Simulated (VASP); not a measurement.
# PtSe2 in VASP: notebook

Aim: see how the results for PtSe2 move with the level of theory and the settings. Levels: PBE+D3(BJ), HSE06, PBE0. Tasks: band structure.

Everything below comes from runs of VASP 6.6.1. Logs are shortened: lines on timing, memory, paths and dates and some standing lists are left out, and cuts for length are marked.

## Step 1: Starting point

The cell holds a slab with vacuum, 3 atoms: a = 3.586 Å, b = 3.586 Å, c = 21.115 Å, α = 90.00°, β = 90.00°, γ = 120.00°.

The cell was built by a generator and needn't be a form met in nature.

## Step 2: Band structure, PBE+D3(BJ)

INCAR

```
SYSTEM = PtSe2
  PREC = Accurate
  ENCUT = 520
  EDIFF = 1E-6
  ISMEAR = 0
  SIGMA = 0.03
  LREAL = .FALSE.
  LASPH = .TRUE.
  NELM = 80
  ALGO = Fast
  ISIF = 2
  LWAVE = .FALSE.
  LCHARG = .FALSE.
  LMAXMIX = 4
  LDIPOL = .TRUE.
  IDIPOL = 3
  DIPOL = 0.5 0.5 0.500
  GGA = PE
  IVDW = 12
  NBANDS = 18
  LVHAR = .TRUE.
  LVACPOTAV = .TRUE.
  KPAR = 4
```

KPOINTS

```
Automatic mesh
0
G
  9 9 1
  0 0 0
```

POSCAR

```
PtSe2                                   
1.0
    3.5855193912     -0.0000000000      0.0000000000
   -1.7927596956      3.1051508782      0.0000000000
    0.0000000000      0.0000000000     21.1145639800
  Pt              Se            
     1     2
Direct
     0.0000000000000000    0.0000000000000000    0.5000000000000000
     0.3333333300000021    0.6666666699999979    0.5706010946793301
     0.3333333300000021    0.6666666699999979    0.4293989053206699
```

KPOINTS_OPT

```
explicit points
3
Reciprocal
 0.0000000000  0.0000000000  0.0000000000 1
 0.5000000000  0.0000000000  0.0000000000 1
 0.3333333300  0.3333333300  0.0000000000 1
```

Potentials or basis: VASP PAW PBE potentials, release 64 (Pt, Se).

Command:

```bash
cat potpaw_PBE.64/Pt/POTCAR potpaw_PBE.64/Se/POTCAR > POTCAR
mpirun -np 4 vasp_std > vasp.out
```

OUTCAR:

```text
SYSTEM = PtSe2
   PREC = Accurate
   ENCUT = 520
   EDIFF = 1E-6
   ISMEAR = 0
   LREAL = .FALSE.
   LASPH = .TRUE.
   NELM = 80
   ISIF = 2
   GGA = PE
   IVDW = 12
 IVDW          = 12

 ion  position               nearest neighbor table
   1  0.000  0.000  0.500-   2 2.55   3 2.55   2 2.55   3 2.55   2 2.55   3 2.55
   2  0.333  0.667  0.571-   1 2.55   1 2.55   1 2.55
   3  0.333  0.667  0.429-   1 2.55   1 2.55   1 2.55

  LATTYP: Found a hexagonal cell.
 ALAT       =     3.5855193912
 C/A-ratio  =     5.8888438958

  Lattice vectors:

 A1 = (   3.5855193912,   0.0000000000,   0.0000000000)
 A2 = (  -1.7927596956,   3.1051508782,   0.0000000000)
 A3 = (   0.0000000000,   0.0000000000,  21.1145639800)

Analysis of symmetry for initial positions (statically):
=====================================================================
 Subroutine PRICEL returns:
 Original cell was already a primitive cell.

 Routine SETGRP: Setting up the symmetry group for a
 hexagonal supercell.

 Subroutine GETGRP returns: Found 12 space group operations
 (whereof 12 operations were pure point group operations)
 out of a pool of 24 trial point group operations.

The static configuration has the point symmetry D_3h.

Analysis of symmetry for dynamics (positions and initial velocities):
=====================================================================
 Subroutine PRICEL returns:
 Original cell was already a primitive cell.

 Routine SETGRP: Setting up the symmetry group for a
 hexagonal supercell.

 Subroutine GETGRP returns: Found 12 space group operations
 (whereof 12 operations were pure point group operations)
 out of a pool of 24 trial point group operations.

The dynamic configuration has the point symmetry D_3h.

 Subroutine INISYM returns: Found 12 space group operations
 (whereof 12 operations are pure point group operations),
 and found     1 'primitive' translations

----------------------------------------------------------------------------------------

                                     Primitive cell

  volume of cell :     235.0807

  direct lattice vectors                    reciprocal lattice vectors
     3.585519391  0.000000000  0.000000000     0.278899621  0.161022771  0.000000000
    -1.792759696  3.105150878  0.000000000     0.000000000  0.322045543  0.000000000
     0.000000000  0.000000000 21.114563980     0.000000000  0.000000000  0.047360675

  length of vectors
     3.585519391  3.585519391 21.114563980     0.322045543  0.322045543  0.047360675

  position of ions in fractional coordinates (direct lattice)
     0.000000000  0.000000000  0.500000000
[... 75 lines left out ...]
   POTIM  = 0.5000    time-step for ionic-motion
   TEBEG  =    0.0;   TEEND  =   0.0 temperature during run
   PSTRESS=    0.0 pullay stress
   NELECT =      22.0000    total number of electrons
   NUPDOWN=      -1.0000    fix difference up-down
   EMIN   =  10.00;   EMAX   =-10.00  energy-range for DOS
   EFERMI =   0.00;   METHOD = LEGACY
   ISMEAR =     0;   SIGMA  =   0.03  broadening in eV -4-tet -1-fermi 0-gaus
   EFERMI_NEDOS =   21; number of points for ismear=-14 and -15
   IALGO  =     68    algorithm
   IMIX   =      4    mixing-type and parameters
     AMIX     =   0.40;   BMIX     =  1.00
     AMIX_MAG =   1.60;   BMIX_MAG =  1.00
  volume/ion in A,a.u.               =      78.36       528.80
  Fermi-wavevector in a.u.,A,eV,Ry     =   0.743265  1.404566  7.516432  0.552442
  Thomas-Fermi vector in A             =   1.838339
   LORBIT       =      0    0 simple, 1 ext, 2 COOP (PROOUT), +10 PAW based schemes
   GGA     = PE    functional components
   LHFCALC =     F    Hartree Fock is set to
   AEXX    =    0.0000 exact exchange contribution
   IVDW    =    12    specifies the selected vdW correction
   LEPSILON=     F    determine dielectric tensor
   LRPA    =     F    only Hartree local field effects (RPA)
 non-spin polarized calculation
 RMM-DIIS sequential band-by-band and
 Gauss-broadening in eV      SIGMA  =   0.03
  energy-cutoff  :      520.00
  volume of cell :      235.08
 maximum number of plane-waves:      6369
 NGX is ok and might be reduce to    28
   NGX = 13   NGY = 13   NGZ = 79

 number of electron      22.0000001 magnetization

 dipolmoment           0.000000      0.000000      0.000000 electrons x Angstroem

 Free energy of the ion-electron system (eV)
  ---------------------------------------------------
  ext. energy  EPLUGINS =         0.00000000
  ---------------------------------------------------
  free energy    TOTEN  =       -12.90795658 eV

  energy without entropy =      -12.90469250  energy(sigma->0) =      -12.90632454

 E-fermi :  -1.8809     XC(G=0):  -3.4351

 val. band max:       -1.8857579129   @ k =   0.2222   0.1111   0.0000
 cond. band min:      -1.8596360781   @ k =   0.1111   0.1111   0.0000
 fundamental gap:      0.0261218349
 Fermi energy:        -1.8808730289

 k-point     1 :       0.0000    0.0000    0.0000
  band No.  band energies     occupation
      1     -16.9820      2.00000
      2     -15.4215      2.00000
      3      -8.3006      2.00000
      4      -6.7480      2.00000
      5      -6.7480      2.00000
      6      -6.1723      2.00000
[... 229 lines left out ...]
      5      -6.7798      2.00000
      6      -6.6551      2.00000
[... 10 lines left out ...]
     17       6.5661      0.00000
     18       6.6318      0.00000

------------------------ aborting loop because EDIFF is reached ----------------------------------------

 Edisp (eV)   -0.92764

 E8    (eV) :    -0.4241

  FORCE on cell =-STRESS in cart. coord.  units (eV):
  Direction    XX          YY          ZZ          XY          YZ          ZX
  --------------------------------------------------------------------------------------
  -------------------------------------------------------------------------------------
  Total      -0.10243    -0.10243     0.20809    -0.00000     0.00000     0.00000
  in kB      -0.69809    -0.69809     1.41821    -0.00000     0.00000     0.00000
  external pressure =        0.01 kB  Pullay stress =        0.00 kB

 VOLUME and BASIS-vectors are now :
 -----------------------------------------------------------------------------
  energy-cutoff  :      520.00
  volume of cell :      235.08
      direct lattice vectors                 reciprocal lattice vectors
     3.585519391  0.000000000  0.000000000     0.278899621  0.161022771  0.000000000
    -1.792759696  3.105150878  0.000000000     0.000000000  0.322045543  0.000000000
     0.000000000  0.000000000 21.114563980     0.000000000  0.000000000  0.047360675

 POSITION                                       TOTAL-FORCE (eV/Angst)
 -----------------------------------------------------------------------------------
      0.00000      0.00000     10.55728         0.000000     -0.000000      0.000000
     -0.00000      2.07010     12.04799        -0.000000      0.000000      0.075594
     -0.00000      2.07010      9.06657        -0.000000     -0.000000     -0.075594
 -----------------------------------------------------------------------------------
    total drift:                                0.000012     -0.000007     -0.000000

  FREE ENERGIE OF THE ION-ELECTRON SYSTEM (eV)
  ---------------------------------------------------
  free  energy   TOTEN  =       -13.8355973403 eV

  energy  without entropy=      -13.8323332645  energy(sigma->0) =      -13.83396530

 vacuum level on the upper side and lower side of the slab         2.883         2.883
```

OSZICAR:

```text
N       E                     dE             d eps       ncg     rms          rms(c)
DAV:   1     0.155416656914E+03    0.15542E+03   -0.75604E+03   432   0.905E+02
DAV:   2     0.219368747876E+01   -0.15322E+03   -0.14429E+03   588   0.167E+02
DAV:   3    -0.131648727359E+02   -0.15359E+02   -0.15198E+02   516   0.617E+01
[... 16 lines left out ...]
   1 F= -.13835597E+02 E0= -.13833965E+02  d E =-.326408E-02
       N       E                     dE             ncg
DAV:   1     0.216991436141E+03   -0.15057E+04      108
DAV:   2    -0.252897386585E+03   -0.46989E+03      128
DAV:   3    -0.301531808486E+03   -0.48634E+02      150
DAV:   4    -0.302822904315E+03   -0.12911E+01      136
DAV:   5    -0.302849873540E+03   -0.26969E-01      150
DAV:   6    -0.302850468479E+03   -0.59494E-03      152
DAV:   7    -0.302850483895E+03   -0.15416E-04      158
DAV:   8    -0.302850484063E+03   -0.16869E-06      126
```

It took 34 s on 4 MPI ranks of AMD EPYC 7R43 (Zen 3), shared host; peak memory 0.39 GiB.

Results:

```
Free energy                     : -13.8356 eV
Largest force                   : 0.076 eV/Å
Band gap along the path         : none (metal or under the smearing width)
Dispersion energy per atom      : -0.309 eV
Work function of the upper face : 4.76 eV
Work function of the lower face : 4.76 eV
```

Forces on the atoms (eV/Å):
```
Pt   0.000  0.000  0.000
Se   0.000  0.000  0.076
Se   0.000  0.000 -0.076
```

Caveat: spin-orbit coupling is left out, which moves the levels of the heavy elements.

## Step 3: Band structure, HSE06

POSCAR is that of step 2.

INCAR.step1

```
SYSTEM = PtSe2
  PREC = Accurate
  ENCUT = 520
  EDIFF = 1E-5
  ISMEAR = 0
  SIGMA = 0.03
  LREAL = .FALSE.
  LASPH = .TRUE.
  NELM = 80
  ALGO = Normal
  ISIF = 2
  LWAVE = .TRUE.
  LCHARG = .FALSE.
  LMAXMIX = 4
  LDIPOL = .TRUE.
  IDIPOL = 3
  DIPOL = 0.5 0.5 0.500
  NBANDS = 18
  LVHAR = .TRUE.
  LVACPOTAV = .TRUE.
  KPAR = 4
  GGA = PE
```

INCAR.step2

```
SYSTEM = PtSe2
  PREC = Accurate
  ENCUT = 520
  EDIFF = 1E-6
  ISMEAR = 0
  SIGMA = 0.03
  LREAL = .FALSE.
  LASPH = .TRUE.
  NELM = 80
  ALGO = Normal
  ISIF = 2
  LWAVE = .FALSE.
  LCHARG = .FALSE.
  LMAXMIX = 4
  LDIPOL = .TRUE.
  IDIPOL = 3
  DIPOL = 0.5 0.5 0.500
  GGA = PE
  LHFCALC = .TRUE.
  HFSCREEN = 0.2
  PRECFOCK = Fast
  NBANDS = 18
  LVHAR = .TRUE.
  LVACPOTAV = .TRUE.
  KPAR = 4
  ISTART = 1
```

KPOINTS is that of step 2.

KPOINTS_OPT is that of step 2.

Potentials or basis: VASP PAW PBE potentials, release 64 (Pt, Se).

Command:

```bash
cat potpaw_PBE.64/Pt/POTCAR potpaw_PBE.64/Se/POTCAR > POTCAR
cp INCAR.step1 INCAR
mpirun -np 4 vasp_std > vasp.out
cp INCAR.step2 INCAR
mpirun -np 4 vasp_std > vasp.out
```

Wall time 16 min (4 MPI ranks of AMD EPYC 7R43 (Zen 3), shared host); peak memory 0.51 GiB.

The run converged. Its results:

| Property | Result |
| --- | --- |
| Free energy | -15.6674 eV |
| Largest force | 0.518 eV/Å |
| Band gap along the path | none (metal or under the smearing width) |
| Work function of the upper face | 4.74 eV |
| Work function of the lower face | 4.74 eV |

Forces in eV/Å, atoms in the order of the input:
```
Pt   0.000  0.000  0.000
Se   0.000  0.000 -0.518
Se   0.000  0.000  0.518
```

Levels at points of the mesh, in eV from the Fermi level:
| k point | band 8 | band 9 | band 10 | band 11 | band 12 | band 13 | band 14 | band 15 |
| --- | --- | --- | --- | --- | --- | --- | --- | --- |
| (0.00, 0.00, 0.00) | -3.59 | -2.05 | 0.65 | 0.65 | 0.82 | 0.82 | 3.29 | 4.27 |

Caveat: the PAW data sets were made with another functional, which shifts forces and pressure a little; spin-orbit coupling is left out, which moves the levels of the heavy elements.

[end of part 1 of 2]
